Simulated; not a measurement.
The calculation used DFT PBE, scalar-relativistic, plane waves, PAW. All cells share a 420 eV cutoff and Γ-centred k meshes spaced at most about 0.3 Å⁻¹ (about 0.25 or finer for metals, 2π included). Spin is collinear in cells that carry moments; the others ran without spin or lost their moments.

All energies are static (0 K, no zero-point motion).

Task: Which of these relaxed structures of Ge₅Mo is the lowest in energy?
A. (parallel moments up to 0.8 μB) Space group F-43m (No. 216), cubic, a = 7.591 Å. Ge on a site of symmetry -43m has 12 Ge at 3.15 Å and 4 Mo at 3.29 Å; around Ge on a site of symmetry 3m lie 6 Ge at 2.67–2.70 Å, 3 Mo at 3.15 Å and 3 Ge at 3.15 Å; Mo is surrounded by 16 Ge at 3.15–3.29 Å.
B. (no moments) Space group P4/mmm (No. 123), tetragonal, a = 3.360 Å, c = 9.306 Å. Ge on a site of symmetry 4mm is surrounded by 8 Ge at 2.82–2.98 Å, 1 Mo at 2.85 Å, 4 Ge at 3.36 Å and 1 Ge at 3.60 Å; Ge on a second site of symmetry 4mm has 5 Ge at 2.68–2.82 Å, 4 Mo at 2.73 Å and 5 Ge at 3.31–3.36 Å; Ge on a site of symmetry 4/mmm is surrounded by 8 Ge at 2.98 Å and 6 Ge at 3.31–3.36 Å; Mo is surrounded by 10 Ge at 2.73–2.85 Å and 4 Mo at 3.36 Å.
C. (no moments) Space group P-62m (No. 189), hexagonal, a = 5.007 Å, c = 4.753 Å. Ge on a site of symmetry m2m is surrounded by 2 Ge at 2.72 Å, 2 Mo at 2.85 Å and 8 Ge at 2.93–2.98 Å; around Ge on a site of symmetry -6 lie 3 Mo at 2.89 Å and 9 Ge at 2.89–2.93 Å; around Mo lie 12 Ge at 2.85–2.89 Å.
D. (parallel moments up to 1.7 μB) Space group P6/mmm (No. 191), hexagonal, a = 5.164 Å, c = 5.089 Å. Ge on a site of symmetry -6m2 is surrounded by 9 Ge at 2.95–2.98 Å and 3 Mo at 2.98 Å; Ge on a site of symmetry mmm has 4 Ge at 2.58 Å and 4 Ge at 2.95 Å; Mo has 6 Ge at 2.98 Å and 12 Ge at 3.62 Å.

Result: B. The next of these, C, lies 58 meV/atom higher. Counting Ge atoms around Mo (those within 1.25 times the shortest such distance or 1.15 times the sum of covalent radii, 1.27 where that leaves under three; a plus sign parts nearer from farther groups): B has Mo 10; C has Mo 12; A has Mo 16; D has Mo 6+12. D holds Ge–Ge nets (shortest 2.58 Å) (bonds between like non-metal atoms; other contacts aren't counted). All come from invented guesses. Even the lowest of the cells shown lies +0.19 eV/atom against the elements.

The magnetic state reached may not be the lowest. Cells relaxed within their symmetry can be saddle points. Some candidate types were left out of the draw beforehand, so a known form may be missing.
